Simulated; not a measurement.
Input file of a DFT run on EuCo2As2 with the program:

```yaml
crystal:
  lattice:
    - [-1.9831335313, 1.9831335313, 5.6844303839]
    - [1.9831335313, -1.9831335313, 5.6844303839]
    - [1.9831335313, 1.9831335313, -5.6844303839]
  atoms:
    - { symbol: Eu, position: [0.0, 0.0, 0.0], spin: 7.64 }
    - { symbol: Co, position: [0.75, 0.25, 0.5], spin: 0.61 }
    - { symbol: Co, position: [0.25, 0.75, 0.5], spin: 0.61 }
    - { symbol: As, position: [0.3567964686, 0.3567964686, 0.0] }
    - { symbol: As, position: [0.6432035314, 0.6432035314, 0.0] }
basis:
  ecutwfc: 420
  ecutrho_ratio: 4
kpoints:
  mp_grid: { grid: [10, 10, 10] }
hamiltonian:
  xc: pbe
  hubbard: { sites: [{ species: Eu, l: f, u_eff: 3.0 }] }
scf:
  occupations: { method: gaussian, width: 0.05 }
  lower_state_search: "off"
output:
  forces: true
  stress: true
  eigenvalues: true
  populations: true
  hubbard: { sites: [{ species: Eu, l: f }] }
  dos: { projected: true, de: 0.02 }
magnetization:
  spin_polarized: true
checkpoint:
  read: start.run
```

Launched as:
```sh
dft run input.yaml --threads 4 --pin off --max-ram 7168MiB --backend cpu --events-out ev --progress --plain --runs-dir out
```

The folder start.run holds the converged state of an earlier run on the same cell; the run starts from that state's density and uses only the symmetry operations that the state has.

The compound is reported in the structure type of the start.

Output, machine lines left out:

```
Eu: projections on atomic orbitals take those of the free atom [Kr 4d10] 4f7 5s2 5p6 5d0 6s2, of charge +0.00 (hamiltonian.pseudopotentials.projection_atoms); the dataset's partial waves leave at most 1.0e-3 of an orbital's norm unspanned inside its sphere
Co: projections on atomic orbitals take those of the free atom [Ne] 3s2 3p6 3d7 4s2, of charge +0.00 (hamiltonian.pseudopotentials.projection_atoms); the dataset's partial waves leave at most 1.4e-6 of an orbital's norm unspanned inside its sphere
As: projections on atomic orbitals take those of the free atom [Ar] 3d10 4s2 4p3, of charge +0.00 (hamiltonian.pseudopotentials.projection_atoms); the dataset's partial waves leave at most 1.7e-6 of an orbital's norm unspanned inside its sphere
Pseudopotentials: kind: paw
Pseudopotential: Eu, paw, valence charge 17, recommended cutoff 420 eV (normal), Eu.paw
Pseudopotential: Co, paw, valence charge 17, recommended cutoff 420 eV (normal), Co.paw
Pseudopotential: As, paw, valence charge 15, recommended cutoff 420 eV (normal), As.paw
Crystal: 5 atoms, lattice volume = 89.423 Å³
Basis set: ecut = 420 eV, 1759 PW (Γ), FFT grids on a1+a3, a2+a3, a3, exchange–correlation on 54×54×90 points (8 copies of the dense FFT grid, shifted against one another)
Bands: 54, of which v1, the nominal top of the filled ones, is band 41 counted from 1 (40 counted from 0)
Symmetry: 16 space group operations
Space group: I4/mmm (ITA 139), of the structure as read, at distance tolerance 4.5e-5 Å
Magnetic group: BNS 139.531 (UNI 1191), of the structure as read, at distance tolerance 4.5e-5 Å
k-points: 102 of 1000
Initial density: read from a saved state, or passed on in memory by an earlier SCF of this step, an earlier step, the calling program or the single point that the run made first
Starting moments: Σ|m| = 8.86 μB on 3 of 5 sites; this step starts from the density that it was given
Initial wavefunctions: pseudopotential atomic-orbital guess
Functional: x = pbe(κ = 0.804, μ = 0.21951), c = pbe(β = 0.06672)
iter 1 solved again at ethr=2.93e-4 eV; its pass at ethr=3.10e-3 eV (dr2=2.38e-1 eV) is discarded
```

```
SCF iter   1: F=—  HF=-28734.107735 eV  |F-HF|=—  |Δ(HF+E_count)|=         —  Δρ=1.52e-2 (↑1.52e-2 ↓1.97e-3)  dr2=2.39e-1  dr2_m=4.60e-2  M=8.150 μB ∫|m|=8.310 μB
SCF iter   2: F=—  HF=-28734.089724 eV  |F-HF|=—  |Δ(HF+E_count)|=   1.80e-2  Δρ=3.55e-3 (↑3.46e-3 ↓3.55e-3)  dr2=2.92e-2  dr2_m=3.58e-4  M=8.224 μB ∫|m|=8.390 μB
SCF iter   3: F=—  HF=-28734.084981 eV  |F-HF|=—  |Δ(HF+E_count)|=   4.74e-3  Δρ=2.07e-3 (↑2.07e-3 ↓5.74e-4)  dr2=9.28e-3  dr2_m=5.40e-4  M=8.212 μB ∫|m|=8.375 μB
SCF iter   4: F=—  HF=-28734.083822 eV  |F-HF|=—  |Δ(HF+E_count)|=   1.16e-3  Δρ=1.37e-3 (↑1.37e-3 ↓7.27e-4)  dr2=4.37e-3  dr2_m=3.12e-4  M=8.216 μB ∫|m|=8.381 μB
SCF iter   5: F=—  HF=-28734.082703 eV  |F-HF|=—  |Δ(HF+E_count)|=   1.12e-3  Δρ=3.87e-4 (↑3.20e-4 ↓3.87e-4)  dr2=7.12e-4  dr2_m=2.47e-5  M=8.224 μB ∫|m|=8.390 μB
SCF iter   6: F=—  HF=-28734.082757 eV  |F-HF|=—  |Δ(HF+E_count)|=   5.42e-5  Δρ=8.53e-4 (↑8.53e-4 ↓1.69e-4)  dr2=7.49e-4  dr2_m=1.34e-4  M=8.234 μB ∫|m|=8.402 μB
SCF iter   7: F=—  HF=-28734.082668 eV  |F-HF|=—  |Δ(HF+E_count)|=   8.87e-5  Δρ=3.44e-4 (↑3.44e-4 ↓6.97e-5)  dr2=1.26e-4  dr2_m=2.24e-5  M=8.233 μB ∫|m|=8.401 μB
SCF iter   8: F=—  HF=-28734.082664 eV  |F-HF|=—  |Δ(HF+E_count)|=   4.63e-6  Δρ=6.46e-5 (↑6.46e-5 ↓3.70e-5)  dr2=7.19e-6  dr2_m=1.15e-6  M=8.232 μB ∫|m|=8.400 μB
SCF iter   9: F=—  HF=-28734.082662 eV  |F-HF|=—  |Δ(HF+E_count)|=   1.86e-6  Δρ=2.76e-5 (↑1.57e-5 ↓2.76e-5)  dr2=1.20e-6  dr2_m=1.12e-7  M=8.233 μB ∫|m|=8.400 μB
SCF iter  10: F=—  HF=-28734.082662 eV  |F-HF|=—  |Δ(HF+E_count)|=   9.20e-8  Δρ=1.10e-5 (↑1.10e-5 ↓8.59e-6)  dr2=2.71e-7  dr2_m=2.89e-8  M=8.233 μB ∫|m|=8.401 μB
SCF iter  11: F=-28734.082662 eV  HF=-28734.082662 eV  |F-HF|=6.08e-8  |Δ(HF+E_count)|=   4.64e-9  Δρ=5.59e-6 (↑5.59e-6 ↓3.92e-6)  dr2=6.68e-8  dr2_m=7.29e-10  M=8.233 μB ∫|m|=8.401 μB
SCF iter  12: F=-28734.082662 eV  HF=-28734.082662 eV  |F-HF|=3.80e-8  |Δ(HF+E_count)|=  5.93e-10  Δρ=4.15e-6 (↑3.71e-6 ↓4.15e-6)  dr2=4.02e-8  dr2_m=1.67e-10  M=8.233 μB ∫|m|=8.401 μB
Mixer restart at iter 12: flushing history
SCF iter  13: F=-28734.082658 eV  HF=-28734.082662 eV  |F-HF|=4.49e-6  |Δ(HF+E_count)|=   3.67e-7  Δρ=4.02e-5 (↑4.02e-5 ↓3.57e-5)  dr2=4.76e-6  dr2_m=2.41e-8  M=8.233 μB ∫|m|=8.401 μB  κ⁻¹=1.0e0(r=1)
SCF iter  14: F=-28734.082662 eV  HF=-28734.082662 eV  |F-HF|=4.05e-9  |Δ(HF+E_count)|=   3.70e-7  Δρ=1.30e-6 (↑1.30e-6 ↓8.24e-7)  dr2=4.71e-9  dr2_m=2.26e-10  M=8.233 μB ∫|m|=8.401 μB
```

```
SCF 1 converged in 14 iterations: F = -28734.082662 eV  dr2 = 4.71e-9
SCF converged after 14 iterations
an eigenvalue changed by more than its tolerance at an iteration that met the thresholds in force, so the SCF went on 2 times, its first undamped step at iteration 12: the last check found none over its tolerance
Magnetization: 8.2329 μB (44.6164 up, 36.3836 down)
Absolute magnetization: 8.4007 μB (∫|ρ↑−ρ↓|, with the PAW one-centre terms)
Per-site moments (μB) at R_I (Å): [(6.89236, 1.33768), (0.56877, 0.95918), (0.56877, 0.95918), (-0.01443, 0.95918), (-0.01443, 0.95918)]
Free energy (F): -28734.082662 eV
E sigma→0 (E₀):  -28734.080455 eV
Entropy (-TS):   -0.004414 eV (-0.883 meV/atom)
Fermi energy:    14.207716 eV
--- Per-component energies (eV) ---
  E_band       = -946.051842
  E_kinetic    = 1471.104807
  E_local      = -12722.239654  (includes V_loc(G=0)·N_el)
  E_nonlocal   = 53.482428
  E_hartree    = 5893.759035
  E_xc         = -655.164845
  E_vxc        = -774.021794  (∫ρ·V_xc dr)
  E_hubbard    = 0.169970  (on-site DFT+U / exact-exchange correction)
  E_vhub       = -10.044380  (the Hubbard potential's part of the band-sum identity)
  E_paw        = -13098.289713  (= ΣΔE_a)
  E_vpaw       = -751.850354  (= ΣTr[D̂ρ^β])
  E_aug_tail   = 0.000199  (compensation charges beyond the density's cutoff)
  E_ewald      = -9676.900475
  E_smearing   = -0.004414  (= −TS)
--- Forces (eV/Å), atoms counted from 1 ---
  atom   1  Eu     0.00000000     0.00000000     0.00000000
  atom   2  Co     0.00000000     0.00000000     0.00000000
  atom   3  Co     0.00000000     0.00000000     0.00000000
  atom   4  As     0.00000000     0.00000000     0.08771927
  atom   5  As     0.00000000     0.00000000    -0.08771927
--- Stress (GPa, compression-positive) ---
       -0.655184       0.000000       0.000000
        0.000000      -0.655184       0.000000
        0.000000       0.000000      -0.751661
  P = ⅓ Tr σ = -0.6873 GPa (-6.873 kbar)
--- Löwdin populations: 5 sites ---
  site symbol       q [e]    m [muB]
     0     Eu     17.0296     7.1410
     1     Co     16.5403     0.5644
     2     Co     16.5403     0.5644
     3     As     15.2178    -0.0089
     4     As     15.2178    -0.0089
--- Occupation matrices: 1 shell (run DFT+U table (all-electron-ortho-atomic); ε = 5.83e-4) ---
  Eu0 f_4F up     Tr n = 6.9039  λ = 0.967 0.988 0.988 0.988 0.989 0.992 0.992
  Eu0 f_4F dn     Tr n = 0.0190  λ = 0.002 0.002 0.002 0.003 0.003 0.003 0.004
```

In short (PBE+U): pressure -0.7 GPa, gap on the mesh zero (metallic), site spin moments Eu 6.89; Co 0.57 μB, largest force component 0.088 eV/Å.

Run time: 30 s on 4 threads of Arm Neoverse V2, on a shared host, peak memory 1.2 GiB.

Total energies depend on the potentials used, so only differences within one code and one set of settings carry meaning.

With a Hubbard U or exact exchange the result depends on the state in which the open shell ends, and a lower one can't be excluded. These numbers lack spin–orbit coupling. Site moments are of spin, integrated over atomic spheres.
